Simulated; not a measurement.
The calculation used DFT PBE, scalar-relativistic, plane waves, PAW. Settings: cutoff 420 eV, Γ-centred meshes spaced at most about 0.3 Å⁻¹, and about 0.25 Å⁻¹ or finer for metals (2π included), Gaussian smearing. No spin polarisation.

All energies are static (0 K, no zero-point motion).

Two forms of La5N2 were relaxed alike.

A.

```cif
data_structure
_symmetry_space_group_name_H-M 'R-3m:H'
_symmetry_Int_Tables_number 166
_cell_length_a 3.6953
_cell_length_b 3.6953
_cell_length_c 49.6221
_cell_angle_alpha 90.000
_cell_angle_beta 90.000
_cell_angle_gamma 120.000
_cell_volume 586.82
loop_
_atom_site_label
_atom_site_type_symbol
_atom_site_symmetry_multiplicity
_atom_site_Wyckoff_symbol
_atom_site_fract_x
_atom_site_fract_y
_atom_site_fract_z
_atom_site_occupancy
La1 La 6 c 0.33333 0.66667 0.26368 1
La2 La 6 c 0.00000 0.00000 0.20647 1
La3 La 3 a 0.00000 0.00000 0.00000 1
N1 N 6 c 0.66667 0.33333 0.23352 1
```

B.

```cif
data_structure
_symmetry_space_group_name_H-M 'I4/mmm'
_symmetry_Int_Tables_number 139
_cell_length_a 3.8190
_cell_length_b 3.8190
_cell_length_c 25.5753
_cell_angle_alpha 90.000
_cell_angle_beta 90.000
_cell_angle_gamma 90.000
_cell_volume 373.02
loop_
_atom_site_label
_atom_site_type_symbol
_atom_site_symmetry_multiplicity
_atom_site_Wyckoff_symbol
_atom_site_fract_x
_atom_site_fract_y
_atom_site_fract_z
_atom_site_occupancy
La1 La 4 e 0.00000 0.00000 0.20272 1
La2 La 4 e 0.00000 0.00000 0.39476 1
La3 La 2 a 0.00000 0.00000 0.00000 1
N1 N 4 e 0.50000 0.50000 0.20039 1
```

Problem. Which is lower in energy, and by how much?

Solution. B is lower, by 11 meV/atom. A has space group R-3m (No. 166), 27.9 Å³/atom and no gap on its mesh; B has space group I4/mmm (No. 139), 26.6 Å³/atom and no gap. The denser one is the lower, and pressure would at first widen the difference. In A, La on a site of symmetry 3m is surrounded by 3 N at 2.61 Å, 9 La at 3.55–3.70 Å and 3 La at 4.06 Å; La on a second site of symmetry 3m has 3 N at 2.52 Å, 9 La at 3.55–3.70 Å, 3 N at 4.47 Å and 3 La at 4.49 Å; N is surrounded by 6 La at 2.52–2.61 Å; 1 more site not described. In B, La on a site of symmetry 4mm is surrounded by 1 N at 2.48 Å, 4 N at 2.70 Å and 12 La at 3.63–3.82 Å; La on a second site of symmetry 4mm has 1 N at 2.43 Å and 12 La at 3.68–3.82 Å; N has 2 La at 2.43–2.48 Å and 4 La at 2.70 Å; 1 more site not described. Both come from invented guesses. The lowest form computed isn't among them: it has space group P-3m1 (No. 164), 27.4 Å³/atom and lies 14 meV/atom below the best shown.

The k mesh leaves some 4 meV/atom of noise in the energy of each metallic cell. In R-3m, I4/mmm an odd number of electrons in the primitive cell allows no gap without spin; a larger cell or a magnetic state could open one. Cells relaxed within their symmetry can be saddle points. Some structure types and database cells were kept out of the candidates from the start, so a known form may be missing.
